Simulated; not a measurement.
## Photoemission of C(111) with F on 50 % of the top atoms and H on the rest

Aim: core-level components, unfolded bands and work function of C(111) with F on 50 % of the top atoms and H on the rest.

Main program and level: unnamed code; DFT, PBE, plane-wave PAW, scalar-relativistic; PAW set soft_1.

## (1) Set-up

The cell holds 32 atoms: 2 F, 6 H and 24 C. Cell: a = 5.044 Å, b = 5.044 Å, c = 21.024 Å, α = 90.0°, β = 90.0°, γ = 60.0°. It derives from C. How the cell was made: terminated face; group: F; share of top atoms: 0.5; rest: H; oxygen in back bonds: 0; lower face: H. Regions: ad, 4 atoms (2 F and 2 H); L1, 4 atoms (4 C); L2, 4 atoms (4 C); L3, 4 atoms (4 C); mid, 4 atoms (4 C); rest, 12 atoms (8 C and 4 H). Vacuum lies along c.

## (2) Relaxation

Levels and vacuum steps follow bond lengths, so the atoms are relaxed first. 12 atoms are held to stand for the bulk. A dipole correction cancels the field between unlike faces.

Contents of input.yaml:

```yaml
crystal:
  lattice:
    - [5.044499777, 0.0, 0.0]
    - [2.5222498885, 4.3686649563, 0.0]
    - [0.0, 0.0, 21.0236689229]
  atoms:
    - { symbol: F, position: [0.0, 0.0, 0.667041941] }
    - { symbol: F, position: [0.5, 0.0, 0.667041941] }
    - { symbol: H, position: [0.0, 0.5, 0.654674927] }
    - { symbol: H, position: [0.5, 0.5, 0.654674927] }
    - { symbol: C, position: [0.0, 0.0, 0.606158182] }
    - { symbol: C, position: [0.5, 0.0, 0.606158182] }
    - { symbol: C, position: [0.0, 0.5, 0.606158182] }
    - { symbol: C, position: [0.5, 0.5, 0.606158182] }
    - { symbol: C, position: [0.833333333, 0.333333333, 0.581669016] }
    - { symbol: C, position: [0.333333333, 0.333333333, 0.581669016] }
    - { symbol: C, position: [0.833333333, 0.833333333, 0.581669016] }
    - { symbol: C, position: [0.333333333, 0.833333333, 0.581669016] }
    - { symbol: C, position: [0.833333333, 0.333333333, 0.50820152] }
    - { symbol: C, position: [0.333333333, 0.333333333, 0.50820152] }
    - { symbol: C, position: [0.833333333, 0.833333333, 0.50820152] }
    - { symbol: C, position: [0.333333333, 0.833333333, 0.50820152] }
    - { symbol: C, position: [0.166666667, 0.166666667, 0.483712355] }
    - { symbol: C, position: [0.666666667, 0.166666667, 0.483712355] }
    - { symbol: C, position: [0.166666667, 0.666666667, 0.483712355] }
    - { symbol: C, position: [0.666666667, 0.666666667, 0.483712355] }
    - { symbol: C, position: [0.166666667, 0.166666667, 0.410244859] }
    - { symbol: C, position: [0.666666667, 0.166666667, 0.410244859] }
    - { symbol: C, position: [0.166666667, 0.666666667, 0.410244859] }
    - { symbol: C, position: [0.666666667, 0.666666667, 0.410244859] }
    - { symbol: C, position: [0.0, 0.0, 0.385755694] }
    - { symbol: C, position: [0.5, 0.0, 0.385755694] }
    - { symbol: C, position: [0.0, 0.5, 0.385755694] }
    - { symbol: C, position: [0.5, 0.5, 0.385755694] }
    - { symbol: H, position: [0.0, 0.0, 0.332958059] }
    - { symbol: H, position: [0.5, 0.0, 0.332958059] }
    - { symbol: H, position: [0.0, 0.5, 0.332958059] }
    - { symbol: H, position: [0.5, 0.5, 0.332958059] }
kpoints:
  mp_grid: { grid: [6, 6, 1] }
scf:
  occupations: { method: fermi_dirac, width: 0.02 }
  n_extra_bands: 23
hamiltonian:
  xc: pbe
  pseudopotentials: { kind: paw, paw: { folder: soft_1 } }
output:
  forces: true
  write_potential: true
  volumetric_format: []
efield:
  axis: 3
  dipole_correction: true
relax:
  f_tol: 0.03
  max_steps: 70
  constraints: [{ sites: [20, 21, 22, 23, 24, 25, 26, 27, 28, 29, 30, 31] }]
```

Command:

```bash
dft run input.yaml --threads 4 --pin off --max-ram 11264MiB --backend cpu --events-out ev --progress --plain --runs-dir out
```

Numbers of over 12 decimals in the logs are rounded to 6 here.

What it wrote:

```text
scf.n_extra_bands = 23 over 58 filled bands (N_el = 116.0): the run solves 81 bands
Engine: dft, aarch64-unknown-linux-gnu
Pseudopotentials: kind: paw
Pseudopotential: F, paw, valence charge 7, recommended cutoff 420 eV (normal), soft_1/F.paw
Pseudopotential: H, paw, valence charge 1, recommended cutoff 420 eV (normal), soft_1/H.paw
Pseudopotential: C, paw, valence charge 4, recommended cutoff 420 eV (normal), soft_1/C.paw
Functional definition: PBE
  parameter kappa = 0.804
  parameter beta = 0.066725
  exchange = pbe_x(kappa = kappa, mu = beta*pi^2/3)
  correlation = pbe_c(beta = beta)
Crystal: 32 atoms, lattice volume = 463.314 Å³
Basis set: ecut = 420 eV, 9137 PW (Γ), exchange–correlation on 72×72×288 points (8 copies of the dense FFT grid, shifted against one another)
Bands: 81, of which v1, the nominal top of the filled ones, is band 58 counted from 1 (57 counted from 0)
Symmetry: 4 space group operations
Space group: Pm (ITA 6), of the structure as read, at distance tolerance 7.7e-5 Å
k-points: 13 of 36 (time reversal used)
Non-local potential: F, projectors of the file, l = 0: 2, l = 1: 2, l = 2: 1
Non-local potential: H, projectors of the file, l = 0: 2, l = 1: 1
Non-local potential: C, projectors of the file, l = 0: 2, l = 1: 2, l = 2: 1
PAW form: soft (Blöchl's): semilocal exchange-correlation on the pseudo side does not see the compensation charge
PAW one-centre angular grid: F, 110 points (default); XC on 64 Gauss nodes
PAW one-centre angular grid: H, 110 points (default); XC on 64 Gauss nodes
PAW one-centre angular grid: C, 110 points (default); XC on 64 Gauss nodes
Initial density: superposition of atomic densities (neutral atoms: chi_scale 0, normalization atom)
Initial wavefunctions: pseudopotential atomic-orbital guess
Functional: x = pbe(κ = 0.804, μ = 0.219515), c = pbe(β = 0.066725)
SCF iter   1: F=—  HF=-7742.157292 eV  |F-HF|=—  |Δ(HF+E_count)|=         —  Δρ=9.00e-2  dr2=3.15e1  ethr=3.10e-3  p=0.000 e·Å  D=7.33e-7 V/Å  ΔV_dip=-0.00 eV  dr2_dipole=7.40e-2  V_vac-E_F(+/−)=6.90/6.90 eV  ⟨swp⟩=9.2  Hψ=6620  notcnv=0  defer=93
efield: sawtooth ramp at fractional position 0.9500 (placed from the atoms, in the widest stretch of the axis that holds none; the zero of the levels goes with the place), width 0.1000; the density the first Hamiltonian is built on has a dipole p = 0.000 e·Å; the dipole correction subtracts the counter field D = 7.33e-7 V/Å, which shifts the + side's vacuum level by -0.00 eV against the − side's; the planar-averaged density in the ramp window peaks in size at 3.5e-6 e/Å³
preconditioner: auto → Resta (q_TF=auto, 2.166 Å⁻¹)  ε∞=2.2  [insulator: Δε(μ)=5.736 eV  Ē_g=16.967 eV  σ=0.020 eV  W_gap=1.00  n_scr=80 (ndim 8)  ℏωp=18.6 eV  f_vac=0.553  D(μ)=0.00/eV (n_scr^D=0)  ε∞_Penn≈2.2  vacuum switching on, ρ_ref=2.1e-2 e/Å³]
SCF iter   2: F=—  HF=-7732.833971 eV  |F-HF|=—  |Δ(HF+E_count)|=    9.32e0  Δρ=4.24e-2  dr2=5.86e0  ethr=3.10e-3  p=-0.192 e·Å  D=-7.50e-2 V/Å  ΔV_dip=1.58 eV  dr2_dipole=3.92e-4  V_vac-E_F(+/−)=5.06/3.48 eV  ⟨swp⟩=6.7  Hψ=2383  notcnv=0  defer=229
SCF iter   3: F=—  HF=-7731.156534 eV  |F-HF|=—  |Δ(HF+E_count)|=    1.68e0  Δρ=7.51e-3  dr2=2.18e-1  ethr=3.10e-3  p=-0.162 e·Å  D=-6.32e-2 V/Å  ΔV_dip=1.33 eV  dr2_dipole=1.08e-2  V_vac-E_F(+/−)=3.70/2.37 eV  ⟨swp⟩=9.5  Hψ=3252  notcnv=0  defer=230
SCF iter   4: F=—  HF=-7731.139191 eV  |F-HF|=—  |Δ(HF+E_count)|=   1.73e-2  Δρ=2.71e-3  dr2=1.95e-2  ethr=1.88e-4  p=-0.229 e·Å  D=-8.96e-2 V/Å  ΔV_dip=1.88 eV  dr2_dipole=2.35e-3  V_vac-E_F(+/−)=3.96/2.08 eV  ⟨swp⟩=7.8  Hψ=2375  notcnv=0  defer=232
SCF iter   5: F=—  HF=-7731.142615 eV  |F-HF|=—  |Δ(HF+E_count)|=   3.42e-3  Δρ=8.49e-4  dr2=3.60e-3  ethr=1.68e-5  p=-0.198 e·Å  D=-7.73e-2 V/Å  ΔV_dip=1.62 eV  dr2_dipole=8.85e-4  V_vac-E_F(+/−)=3.82/2.20 eV  ⟨swp⟩=6.0  Hψ=2106  notcnv=0  defer=234
SCF iter   6: F=—  HF=-7731.143122 eV  |F-HF|=—  |Δ(HF+E_count)|=   5.06e-4  Δρ=2.50e-4  dr2=2.42e-4  ethr=3.11e-6  p=-0.212 e·Å  D=-8.29e-2 V/Å  ΔV_dip=1.74 eV  dr2_dipole=3.15e-5  V_vac-E_F(+/−)=3.92/2.17 eV  ⟨swp⟩=5.0  Hψ=1833  notcnv=0  defer=229
SCF iter   7: F=—  HF=-7731.143296 eV  |F-HF|=—  |Δ(HF+E_count)|=   1.75e-4  Δρ=8.36e-5  dr2=1.81e-5  ethr=2.09e-7  p=-0.210 e·Å  D=-8.20e-2 V/Å  ΔV_dip=1.72 eV  dr2_dipole=9.73e-8  V_vac-E_F(+/−)=3.90/2.18 eV  ⟨swp⟩=2.5  Hψ=1798  notcnv=0  defer=227
SCF iter   8: F=-7731.143320 eV  HF=-7731.143320 eV  |F-HF|=5.26e-7  |Δ(HF+E_count)|=   2.37e-5  Δρ=2.60e-5  dr2=2.02e-6  ethr=1.56e-8  p=-0.210 e·Å  D=-8.21e-2 V/Å  ΔV_dip=1.73 eV  dr2_dipole=4.70e-8  V_vac-E_F(+/−)=3.90/2.18 eV  ⟨swp⟩=12.0  Hψ=10270  notcnv=0
SCF 1 converged in 8 iterations: F = -7731.143320 eV  dr2 = 2.02e-6
  greatest PAW one-centre occupation: 0.933 electrons in one spin orbital (limit 2), on the F atom at site 1 (counted from 0), in its partial waves of l = 0
relax step   1: F+E_penalty+E_count = -7731.14332044 eV  Δ(F+E_penalty+E_count) = +0.000e0 eV  max|allowed force component| = 5.261e0 eV/Å  Δτ_max = 0.0000 Å  (8 SCF iters, dr2 threshold 2.25e-5 eV, accepted)
Initial density: handed on by an earlier stage of this run
Initial wavefunctions: those handed on with the density
iter 1 solved again at ethr=1.21e-4 eV; its pass at ethr=3.10e-3 eV (dr2=1.40e-1 eV) is discarded
SCF iter   1: F=—  HF=-7731.810722 eV  |F-HF|=—  |Δ(HF+E_count)|=         —  Δρ=9.75e-3  dr2=1.39e-1  ethr=1.21e-4  p=-0.210 e·Å  D=-8.21e-2 V/Å  ΔV_dip=1.73 eV  dr2_dipole=5.23e-3  V_vac-E_F(+/−)=3.91/2.18 eV  ⟨swp⟩=2.8  Hψ=4235  notcnv=0  defer=233
efield: sawtooth ramp at fractional position 0.9500 (handed on by an earlier solve), width 0.1000; the density the first Hamiltonian is built on has a dipole p = -0.210 e·Å; the dipole correction subtracts the counter field D = -8.21e-2 V/Å, which shifts the + side's vacuum level by +1.73 eV against the − side's; the planar-averaged density in the ramp window peaks in size at 7.3e-6 e/Å³
preconditioner: auto → Resta (q_TF=auto, 2.166 Å⁻¹)  ε∞=2.3  [insulator: Δε(μ)=2.784 eV  Ē_g=16.079 eV  σ=0.020 eV  W_gap=1.00  n_scr=80 (ndim 8)  ℏωp=18.6 eV  f_vac=0.571  D(μ)=0.00/eV (n_scr^D=0)  ε∞_Penn≈2.3  vacuum switching on, ρ_ref=1.9e-2 e/Å³]
SCF iter   2: F=—  HF=-7731.776173 eV  |F-HF|=—  |Δ(HF+E_count)|=   3.45e-2  Δρ=4.14e-3  dr2=1.86e-2  ethr=1.20e-4  p=-0.248 e·Å  D=-9.70e-2 V/Å  ΔV_dip=2.04 eV  dr2_dipole=3.47e-4  V_vac-E_F(+/−)=4.21/2.17 eV  ⟨swp⟩=6.3  Hψ=1776  notcnv=0  defer=230
[...]
SCF iter   2: F=—  HF=-7731.937413 eV  |F-HF|=—  |Δ(HF+E_count)|=   4.07e-5  Δρ=9.71e-5  dr2=1.61e-5  ethr=1.70e-7  p=-0.316 e·Å  D=-1.23e-1 V/Å  ΔV_dip=2.59 eV  dr2_dipole=3.02e-7  V_vac-E_F(+/−)=4.79/2.20 eV  ⟨swp⟩=2.0  Hψ=1684  notcnv=0  defer=225
SCF iter   3: F=—  HF=-7731.937461 eV  |F-HF|=—  |Δ(HF+E_count)|=   4.78e-5  Δρ=3.87e-5  dr2=3.02e-6  ethr=1.39e-8  p=-0.315 e·Å  D=-1.23e-1 V/Å  ΔV_dip=2.59 eV  dr2_dipole=8.88e-8  V_vac-E_F(+/−)=4.79/2.20 eV  ⟨swp⟩=2.0  Hψ=1582  notcnv=0  defer=225
SCF iter   4: F=—  HF=-7731.937461 eV  |F-HF|=—  |Δ(HF+E_count)|=   4.58e-7  Δρ=1.33e-5  dr2=3.96e-7  ethr=2.60e-9  p=-0.315 e·Å  D=-1.23e-1 V/Å  ΔV_dip=2.59 eV  dr2_dipole=4.16e-8  V_vac-E_F(+/−)=4.79/2.20 eV  ⟨swp⟩=2.0  Hψ=1582  notcnv=0  defer=225
SCF iter   5: F=-7731.937461 eV  HF=-7731.937461 eV  |F-HF|=4.68e-9  |Δ(HF+E_count)|=   9.34e-8  Δρ=2.39e-6  dr2=2.18e-8  ethr=8.62e-11  p=-0.315 e·Å  D=-1.23e-1 V/Å  ΔV_dip=2.59 eV  dr2_dipole=3.85e-12  V_vac-E_F(+/−)=4.79/2.20 eV  ⟨swp⟩=11.0  Hψ=8054  notcnv=0
SCF 6 converged in 5 iterations: F = -7731.937461 eV  dr2 = 2.18e-8
relax step   6: F+E_penalty+E_count = -7731.93746127 eV  Δ(F+E_penalty+E_count) = -1.693e-4 eV  max|allowed force component| = 1.625e-2 eV/Å  Δτ_max = 0.0023 Å  (5 SCF iters, accepted)
NSCF: frozen V_eff on 13 k-points
the search or the solves at the SCF's close seem to have found levels that the self-consistency loop had missed (the run counts 3). By its estimate they hold under 1e-12 electrons; where the run keeps them, the occupations were computed again with them
WARN: The output density's exchange-correlation potential varies sharply where the density is thin. Do not read a vacuum level from v_tot or v_xc, or from such a field of the output density. On a cell that repeats whose density bears no net charge and no dipole along the vacuum's axis use v_es (v_loc + v_h of the components); under efield.dipole_correction with no amplitude use v_es + v_field, which holds any externa [...]
SCF converged after 5 iterations
Free energy (F): -7731.937461 eV
Harris-Foulkes:  -7731.937461 eV  (|F-HF|=4.68e-9)
Internal energy: -7731.937461 eV  (E = F + TS)
E sigma→0 (E₀):  -7731.937461 eV
Fermi energy:    2.340639 eV
Dipole field:    D = -0.123156 V/Å  (p = -0.315333 e·Å, saw-weighted, corrected)
Work function:   Φ+ = 4.7929 eV   Φ− = 2.2038 eV
Levels:          The Fermi level and band energies are counted from a zero that moves with the ramp; work functions are not
--- Per-component energies (eV) ---
  E_band       = -897.183120
  E_kinetic    = 2626.645072
  E_local      = -83518.097312  (includes V_loc(G=0)·N_el)
  E_nonlocal   = 728.677529
  E_hartree    = 40635.811108
  E_xc         = -1349.265305
  E_vxc        = -1676.017191  (∫ρ·V_xc dr)
  E_paw        = -2812.248583  (= ΣΔE_a)
  E_vpaw       = -334.353320  (= ΣTr[D̂ρ^β])
  E_aug_tail   = -0.004422  (compensation charges beyond the density's cutoff)
  E_efield     = 0.019418  (sawtooth field / dipole correction)
  E_vefield    = 4.361683  (∫n·V_field dr)
  E_ewald      = 35956.525034
  E_smearing   = -0.000000  (= −TS)
  E_closure    = 0.000000  (closes the sum)
  Σ components = -7731.937461   (vs F -7731.937461, Δ=0.00e0)
--- Forces (eV/Å), atoms counted from 1 ---
  atom   1  F     -0.00000000    -0.00003506     0.00221304
  atom   2  F     -0.00000000    -0.00003506     0.00221304
  atom   3  H      0.00000000    -0.00012059     0.00355230
  atom   4  H      0.00000000    -0.00012059     0.00355230
  atom   5  C      0.00000000    -0.00067032     0.00710910
  atom   6  C      0.00000000    -0.00067032     0.00710910
  atom   7  C      0.00000000    -0.00002035    -0.01624859
  atom   8  C      0.00000000    -0.00002035    -0.01624859
  atom   9  C     -0.00000000    -0.00932752     0.00628706
  atom  10  C     -0.00000000    -0.00932752     0.00628706
  atom  11  C     -0.00000000     0.01000803    -0.00190253
  atom  12  C     -0.00000000     0.01000803    -0.00190253
  atom  13  C      0.00000000     0.00764970    -0.00658584
  atom  14  C      0.00000000     0.00764970    -0.00658584
  atom  15  C      0.00000000    -0.00758187    -0.00579724
  atom  16  C      0.00000000    -0.00758187    -0.00579724
  atom  17  C     -0.00000000    -0.00453427     0.01088523
  atom  18  C     -0.00000000    -0.00453427     0.01088523
  atom  19  C     -0.00000000     0.00449152     0.00003600
  atom  20  C     -0.00000000     0.00449152     0.00003600
  atom  21  C     -0.00000000    -0.00034327    -0.90162463
  atom  22  C     -0.00000000    -0.00034327    -0.90162463
  atom  23  C     -0.00000000     0.00008030    -0.87032338
  atom  24  C     -0.00000000     0.00008030    -0.87032338
  atom  25  C      0.00000000     0.00133716     0.77124454
  atom  26  C      0.00000000     0.00133716     0.77124454
  atom  27  C      0.00000000    -0.00111646     0.77629217
  atom  28  C      0.00000000    -0.00111646     0.77629217
  atom  29  H      0.00000000    -0.00103615     0.11218132
  atom  30  H      0.00000000    -0.00103615     0.11218132
  atom  31  H      0.00000000     0.00122335     0.11258500
  atom  32  H      0.00000000     0.00122335     0.11258500
  max |Σ_I F_I| component: 1.93e-4 eV/Å
--- Band table (eV; the first three rows and the last of 13) ---
  k-point 0: bands = [... 54 lower, -0.1306, -0.0333, 0.8791, 0.9317, 3.7482, 5.4452, 5.8194, 6.2020, ... 19 higher]
  k-point 1: bands = [... 54 lower, -0.6782, -0.3105, 0.1811, 0.6837, 3.9135, 5.6389, 5.8231, 6.5427, ... 19 higher]
  k-point 2: bands = [... 54 lower, -1.3106, -0.8695, -0.7507, 0.0723, 4.3974, 5.7340, 6.2107, 6.3340, ... 19 higher]
  k-point 12: bands = [... 54 lower, -1.5626, -1.2058, -1.0031, -0.5362, 4.8913, 5.7569, 6.5980, 6.6746, ... 19 higher]
--- Relaxed structure (6 steps of the walk, 5 accepted, 0 SCFs on fresh bases) ---
  F+E_penalty+E_count = -7731.93746127 eV   max|allowed force component| = 1.625e-2 eV/Å
  atoms:
    - { symbol: F, position: [-0.000106628, 0.000213257, 0.671958] }
    - { symbol: F, position: [0.499893, 0.000213257, 0.671958] }
    - { symbol: H, position: [0.000188724, 0.499623, 0.658252] }
    - { symbol: H, position: [0.500189, 0.499623, 0.658252] }
    - { symbol: C, position: [-0.000446984, 0.000893967, 0.605202] }
    - { symbol: C, position: [0.499553, 0.000893967, 0.605202] }
    - { symbol: C, position: [0.000275856, 0.499448, 0.606038] }
    - { symbol: C, position: [0.500276, 0.499448, 0.606038] }
    - { symbol: C, position: [0.832654, 0.334693, 0.582169] }
    - { symbol: C, position: [0.332654, 0.334693, 0.582169] }
    - { symbol: C, position: [0.833855, 0.832291, 0.582180] }
    - { symbol: C, position: [0.333855, 0.832291, 0.582180] }
    - { symbol: C, position: [0.833544, 0.332913, 0.508327] }
    - { symbol: C, position: [0.333544, 0.332913, 0.508327] }
    - { symbol: C, position: [0.833136, 0.833728, 0.508240] }
    - { symbol: C, position: [0.333136, 0.833728, 0.508240] }
    - { symbol: C, position: [0.166596, 0.166808, 0.483734] }
    - { symbol: C, position: [0.666596, 0.166808, 0.483734] }
    - { symbol: C, position: [0.166737, 0.666525, 0.483840] }
    - { symbol: C, position: [0.666737, 0.666525, 0.483840] }
    - { symbol: C, position: [0.1666666665, 0.166667, 0.410245] }
    - { symbol: C, position: [0.6666666665, 0.166667, 0.410245] }
    - { symbol: C, position: [0.166667, 0.666667, 0.410245] }
    - { symbol: C, position: [0.6666666665, 0.666667, 0.410245] }
    - { symbol: C, position: [0.0, 0.0, 0.385756] }
    - { symbol: C, position: [0.5, 0.0, 0.385756] }
    - { symbol: C, position: [-5.551115123125783e-17, 0.500000, 0.385756] }
    - { symbol: C, position: [0.500000, 0.500000, 0.385756] }
    - { symbol: H, position: [0.0, 0.0, 0.332958] }
    - { symbol: H, position: [0.5, 0.0, 0.332958] }
    - { symbol: H, position: [-5.551115123125783e-17, 0.500000, 0.332958] }
    - { symbol: H, position: [0.500000, 0.500000, 0.332958] }
```

It took 74 s on 4 threads of Arm Neoverse V1, shared host; peak memory 1.2 GiB.

Step by step:

| step | energy less that of the first step (eV) | largest force component (eV/Å) |
| --- | --- | --- |
| 1 | 0.0000 | 5.2610 |
| 2 | -0.6315 | 2.4811 |
| 3 | -0.7820 | 0.6271 |
| 4 | -0.7118 | 1.3167 |
| 5 | -0.7940 | 0.0744 |
| 6 | -0.7941 | 0.0162 |

Relaxation step 4 was tried and not accepted.

Forces are held to the 4 operations that the run works with; a distortion that breaks them can't arise in this run.

The atoms that moved most (Å):

| atom | dx | dy | dz | length |
| --- | --- | --- | --- | --- |
| F1 | 0.000 | 0.001 | 0.103 | 0.103 |
| F2 | 0.000 | 0.001 | 0.103 | 0.103 |
| H3 | 0.000 | -0.002 | 0.075 | 0.075 |
| H4 | 0.000 | -0.002 | 0.075 | 0.075 |
| C5 | 0.000 | 0.004 | -0.020 | 0.020 |
| C6 | 0.000 | 0.004 | -0.020 | 0.020 |
| C10 | 0.000 | 0.006 | 0.011 | 0.012 |
| C9 | 0.000 | 0.006 | 0.011 | 0.012 |

Numbers from this step:

* free energy: -7731.9375 eV
* Fermi energy: 2.341 eV
* symmetry operations: 4
* gap on the k-mesh: 2.817 eV
* ionisation potential, upper face: 6.202 eV
* upper vacuum level less the lowest empty level (Kohn–Sham affinity): 3.385 eV
* ionisation potential, lower face: 3.613 eV

The relaxation ends 25 meV an atom lower, with a largest force component of 0.016 eV/Å on the free atoms.

[end of part 1 of 4]

[Logs are printed without paths, hosts, clocks, repeated set-up lines and the standing remarks that a program may print on its own settings, such as how far it seeks lower states.]

[Hosts, paths, dates, database ids (printed as entryN), source tags and the programs' standing remarks are cut or masked in the printed files.]

[Maps of the electrostatic potential energy from the program leave out the sawtooth potential of an applied field or a dipole correction, so their vacuum need not be flat; work functions include it.]
